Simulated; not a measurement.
# GaBi: a single-point run

The task is a single-point run on GaBi. The structure is shown as the input types it. The cell is built on a prototype (zincblende) and needn't be the phase found in nature.

Program: an electronic-structure code. Level of theory: density functional or hybrid calculation with the settings of its input, plane waves (as first typed). These are calculated values, not measurements.

6 further runs of the same task are left out: 1 for a known fault of the program, 5 that didn't finish.

### 1 The structure to begin with

Symmetry: F-43m, No. 216, cubic system. Conventional cell: a = 6.358 Å, b = 6.358 Å, c = 6.358 Å, α = 90.00°, β = 90.00°, γ = 90.00°. Ga (site symmetry -43m) is surrounded by 4 Bi at 2.75 Å. Bi (site symmetry -43m) is surrounded by 4 Ga at 2.75 Å.

Structure file:

```
Ga Bi
1.0
     0.00000    3.17891    3.17891
     3.17891    0.00000    3.17891
     3.17891    3.17891    0.00000
Ga Bi
1 1
Direct
  0.00000 0.00000 0.00000
  0.25000 0.25000 0.25000
```

### 2 Input and run

The input, input.yaml:

```yaml
crystal:
  lattice:
    - [0.0, 3.1789070366, 3.1789070366]
    - [3.1789070366, 0.0, 3.1789070366]
    - [3.1789070366, 3.1789070366, 0.0]
  atoms:
    - { symbol: Ga, position: [0.0, 0.0, 0.0] }
    - { symbol: Bi, position: [0.25, 0.25, 0.25] }
kpoints:
  mp_grid: { grid: [6, 6, 6] }
hamiltonian:
  xc: r2scan
scf:
  occupations: { method: methfessel_paxton, width: 1.5 }
  n_extra_bands: 4
output:
  forces: true
  stress: true
  eigenvalues: true
```

Run with:

```console
$ dft run input.yaml --threads 4 --pin off --max-ram 3686MiB --backend cpu --events-out ev --progress --plain --runs-dir out
```

Q: Will this input give a usable result? If not, why, and what should change?

The program finished normally. Convergence says nothing about whether the input makes sense.

Look at the input: scf.occupations.method is methfessel_paxton; scf.occupations.width is 1.5. A smearing this wide moves electrons out of filled levels into empty ones.

The test: set scf.occupations.method to fermi_dirac and scf.occupations.width to 0.02.

Cost: of two timed runs behind this (inputs of 2 atoms), the shorter took 0.91 s of wall time and the longer 1.1 s, on 4 threads (processor not recorded). Of these: r2SCAN single point, 0.91 s. The program was a development build.
